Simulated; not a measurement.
SnF₄

Computed with an electronic-structure code (plane waves, PAW, 420 eV cutoff): PBE, scalar-relativistic, no spin polarisation, 10×10×10 k-mesh, Gaussian smearing of 0.05 eV. The datasets are the program's generated set soft_2.

```
Sn F
1.0
    -2.08043    2.08043    4.38033
     2.08043   -2.08043    4.38033
     2.08043    2.08043   -4.38033
Sn F
1 4
Direct
  0.00000 0.00000 0.00000
  0.50000 0.00000 0.50000
  0.00000 0.50000 0.50000
  0.21674 0.21674 0.00000
  0.78326 0.78326 0.00000
```

The Crystallography Open Database holds a cell of this formula and space group, from which this one stands far in volume, proportions or bonds. The database's entry of this formula in the relaxed cell's space group, I4/mmm, has axes of 4.050 × 4.050 × 7.930 Å and 13.01 Å³/atom (1962), the relaxed one 4.161 × 4.161 × 8.761 Å and 15.17.

The cell has space group I4/mmm (read at 0.01 Å). In it the stress is -0.01, -0.01, 0.03, 0.00, 0.00, 0.00 GPa and the largest force component 0.001 eV/Å. Each change below starts from this cell, without further relaxation. Stress is in GPa, positive in compression, in the order xx, yy, zz, yz, xz, xy; energies are counted from the cell above.

**Question.** What happens when atom 1 (Sn) is moved by 0.12 Å along z?

**Answer.** The energy changes by 333.3 meV per cell, and the force on it along the shift is -5.737 eV/Å (−F/u = 47.81 eV/Å²). Stress: -0.31, -0.31, 6.15, 0.00, 0.00, 0.00. The gap on the mesh goes from 3.25 eV to 3.07 eV.
| atom | Fx (eV/Å) | Fy | Fz |
| --- | --- | --- | --- |
| Sn1 | 0.000 | 0.000 | -5.737 |
| F2 | 0.000 | 0.000 | 0.104 |
| F3 | 0.000 | 0.000 | 0.104 |
| F4 | 0.000 | 0.000 | 3.729 |
| F5 | 0.000 | 0.000 | 1.800 |
In a harmonic crystal the energy would rise by −½F·u = ½ × 47.81 × 0.12² eV = 344.2 meV, close to the run's value; the rest is anharmonic or numerical.

**Question.** What happens when atom 2 (F) is moved by 0.20 Å along x?

**Answer.** The energy changes by 27.3 meV per cell, and the force on it along the shift is -0.285 eV/Å (−F/u = 1.42 eV/Å²). Stress: -0.03, -0.62, 0.06, 0.00, 0.00, 0.00.
```tsv
atom	Fx (eV/Å)	Fy	Fz
Sn1	0.084	0.000	0.000
F2	-0.285	0.000	0.000
F3	0.280	0.000	0.000
F4	-0.040	0.000	-0.009
F5	-0.040	0.000	0.009
```
In a harmonic crystal the energy would rise by −½F·u = ½ × 1.42 × 0.20² eV = 28.5 meV, close to the run's value; the rest is anharmonic or numerical.

**Question.** What stress follows from an engineering strain of 3 % in xz, atoms carried along?

**Answer.** -0.01, -0.02, 0.02, 0.00, -0.62, 0.00 GPa; the energy changes by 4.4 meV per cell.
| atom | Fx (eV/Å) | Fy | Fz |
| --- | --- | --- | --- |
| Sn1 | 0.000 | 0.000 | 0.000 |
| F2 | 0.000 | 0.000 | 0.000 |
| F3 | 0.000 | 0.000 | 0.000 |
| F4 | -0.066 | 0.000 | -0.002 |
| F5 | 0.066 | 0.000 | 0.002 |
The change of the stress over the strain gives a clamped-atom stiffness of about 21 GPa for this component.
In a harmonic crystal the energy would rise by V(½Cε² − σ₀ε), with σ₀ the stress of the unstrained cell, = 4.4 meV, which matches.

**Question.** What stress follows from an engineering strain of 1 % in xy, atoms carried along?

**Answer.** -0.01, -0.01, 0.03, 0.00, 0.00, -0.18 GPa; the energy changes by 0.4 meV per cell.
The change of the stress over the strain gives a clamped-atom stiffness of about 17.9 GPa for this component.

**Question.** All atoms and the cell are disturbed at random:
```xyz
5
Lattice="-2.0963 2.1012 4.3590 2.1171 -2.0576 4.3482 2.1004 2.0616 -4.3383" Properties=species:S:1:pos:R:3 pbc="T T T"
Sn   -0.0447    0.0585    0.1171
F     0.0673    2.1626   -0.0995
F     2.1550    0.3194    0.0659
F    -0.0429   -0.2678    1.8871
F    -0.0031   -0.1456    6.7520
```
Give the energy change, the stress and the forces.

**Answer.** 629.6 meV per cell; stress -3.09, -1.27, 0.96, -3.11, 0.34, -0.77 GPa. The gap on the mesh goes from 3.25 eV to 2.43 eV.
| atom | Fx (eV/Å) | Fy | Fz |
| --- | --- | --- | --- |
| Sn1 | 0.547 | 0.711 | -5.390 |
| F2 | -0.030 | -0.933 | 0.266 |
| F3 | -0.704 | -0.293 | -0.040 |
| F4 | 0.150 | -0.117 | 2.857 |
| F5 | 0.037 | 0.632 | 2.306 |

**Question.** All atoms and the cell are disturbed at random:
```
CELL_PARAMETERS angstrom
-2.10840 2.11561 4.42634
2.06207 -2.10252 4.39812
2.04583 2.03995 -4.42013
ATOMIC_POSITIONS crystal
Sn 0.99782 0.01041 0.03181
F 0.49206 0.97428 0.48892
F 0.00362 0.50398 0.48643
F 0.21896 0.22485 0.99560
F 0.78755 0.78648 0.99725
```
Give the energy change, the stress and the forces.

**Answer.** 640.8 meV per cell; stress 5.01, -0.07, 5.44, 0.75, 2.07, 0.26 GPa. The gap on the mesh goes from 3.25 eV to 2.76 eV.
```
atom  Fx (eV/Å)      Fy      Fz
 Sn1     -1.318  -0.079   6.673
  F2      0.071   0.025   0.206
  F3      1.470   0.023  -0.084
  F4      0.049   0.109  -2.409
  F5     -0.272  -0.077  -4.385
```

Semilocal functionals underestimate band gaps, commonly by a third or more. The structure is built of weakly bound layers, and this functional has no dispersion term, so their spacing and all that hangs on it (volume, the soft elastic constants, low modes, dielectric constants) are poorly given.

The lattice is stiff where Sn–F bonds are stretched and soft where they are only bent. Moving Sn along z compresses one short terminal bond and extends the opposite one, giving 47.81 eV/Å², whereas moving a bridging F across its Sn–F–Sn line costs only 1.42 eV/Å². The compressed terminal bond pushes its fluorine with 3.729 eV/Å and the extended one pulls with 1.800, as expected from steep short-range repulsion. This imbalance accounts for the large zz stress, yet the energy stays nearly harmonic because the cubic terms of the two opposed bonds cancel.

The in-plane axis, 4.161 Å against 4.050 Å, is also too long. It is set by the bridging bonds, so the excess probably reflects PBE's usual lengthening of polar bonds, with missing dispersion a possible minor contributor. The xz shear leaves opposite forces on the terminal fluorines, so internal relaxation would lower the stiffness of 21 GPa; that value does not measure how easily the layers slide.

Cost: 7 timed runs behind this (PBE single point; inputs of 5 atoms) took 2.5 to 14 s of wall time each (median 4.9 s), on 4 threads of Intel Xeon 6975P-C (Granite Rapids). Launch command: `dft run input.yaml --threads 4 --pin off --max-ram 7168MiB --backend cpu --events-out ev --progress --plain --runs-dir out`. The hosts were shared with other jobs. The program was a development build.
